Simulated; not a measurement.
# SrTl2, a cell with some sites substituted

```
CELL_PARAMETERS angstrom
0.07949 4.91787 0.12961
5.17490 0.07949 -0.01146
2.64053 2.34779 -5.42415
ATOMIC_POSITIONS crystal
Tl 0.74966 0.28583 0.47168
Tl 0.23944 0.73061 0.48837
Sr 0.96688 0.02084 0.99034
```

The numbers come from plane-wave PAW DFT: BLYP, no spin polarisation, 420 eV, 4×4×4 (shifted by 0, 0.5, 0.5 steps) k points, fermi-dirac occupations (width 0.0879 eV). Nothing was relaxed.

Problem. Is the cell too large or too small?

Solution. The pressure is -1.1 GPa (compression positive), so with the atoms held at these fractions the cell would first shrink. The principal stresses -2.1, -0.9, -0.3 GPa differ, so its shape would change too.

Problem. What is the formation energy?

Solution. -0.11 eV an atom against the elements' usual phases (free molecules for gases, crystals otherwise, with no correction for O₂ or N₂), so it is bound against them; other compounds may still compete. Relaxing would lower it.

Problem. Which atom feels the largest force, and which way?

Solution. The largest is on Tl2: 0.19 eV/Å, components (0.18, 0.01, -0.05). It makes 129° with the line to a nearest neighbour, Tl1 at 3.36 Å.

Problem. Give the Bader charges.

Solution. Bader charges in e: Sr +1.18, Tl -0.59. In the mean Sr gives up most and Tl takes most.

Problem. Metal or insulator?

Solution. It is a metal, with about 3.1 states/eV a cell as the mean within 0.25 eV of the Fermi level, mostly Tl p (84 %).

Problem. Describe some of the short contacts.

Solution. Tl–Tl at 3.36 Å: least valence density 0.13 e/Å³ and ELF 0.19 there. Tl–Sr at 3.59 Å: least valence density 0.08 e/Å³ and ELF 0.09 there. Both are smooth PAW fields, read partly inside the augmentation spheres.

Origin: a cell with some sites substituted, so it need not be a known compound. Caveats: the k mesh is coarse if the cell is a metal; forces of this functional can be a tenth off on these datasets.

Time and hardware: the run behind this (3 atoms in its input) took 27 s (wall time) on 2 threads (processor not recorded). The program was a development build.
